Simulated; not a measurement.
# Gap and volume across the wurtzite alloy of GaN and AlN

Calculated with an electronic-structure code (density functional theory, PAW, plane waves); no spin–orbit coupling unless a column names it. Quasirandom and random supercells of 96 atoms; x is the share of AlN. The table shows one arrangement for each x. Cell lengths and atoms (angles held) relaxed with PBEsol at the single k point (¼, ¼, ¼) without its symmetry partners; gaps are single points at Γ of the supercell, onto which other points of the small cell's zone fold.

At some x further arrangements ran; their HSE06 gaps differ by up to 0.01 eV.

```csv
x,volume per atom (Å³),HSE06 gap (eV)
0.062,11.31,3.36
0.125,11.26,3.50
0.188,11.20,3.63
0.292,11.11,3.86
0.312,11.09,3.91
0.375,11.03,4.04
0.812,10.63,5.04
0.938,10.52,5.37
```

Problem. Estimate the HSE06 gap and the volume of a cell at x = 0.438.

Solution. A line between the neighbours at x = 0.375 and 0.812 gives 4.18 eV. A straight line through the volumes, 11.37 − 0.91·x, gives 10.97 Å³. The run gave 4.16 eV and 10.97 Å³ per atom.

The gap widens steadily as Al replaces Ga, while the volume shrinks almost linearly. The gap curve bows slightly downward: it climbs faster at the Al-rich end, and the run at x = 0.438 falls just below the interpolated value, by more than the spread between arrangements.

The conduction-band edge in these nitrides has strong cation s character. The Ga 4s level lies deeper than Al 3s because the filled 3d shell screens the nucleus poorly, so Al substitution pushes this edge up. Losing the Ga 3d–N 2p repulsion also lowers the valence edge. The shorter Al–N bonds add to the widening, though probably less than the change in cation chemistry.

Towards AlN the gaps fall clearly below the experimental trend, probably because a fixed fraction of screened exchange is too small for a wide-gap, weakly screening crystal. The full widening across the alloy is therefore likely understated. How it divides between the two band edges, which governs carrier confinement in heterostructures, can't be read from the gaps alone.

Timing: 23 of the runs behind this (inputs of 96 atoms) took 3.4 s to 4.9 min of wall time each (median 28 s), on 2 to 11 threads of AMD EPYC 7R13 (where recorded), plus one NVIDIA H100 GPU for 17 of the runs. Among them: PBE single point, 3.4 s on one NVIDIA H100 GPU, with 11 threads; HSE06 single point (9 runs), 28 s to 4.9 min each on 2 to 11 threads, plus one NVIDIA H100 GPU for 7 of the runs. This isn't a like-for-like benchmark. Some hosts were shared with other jobs. The program was a development build.
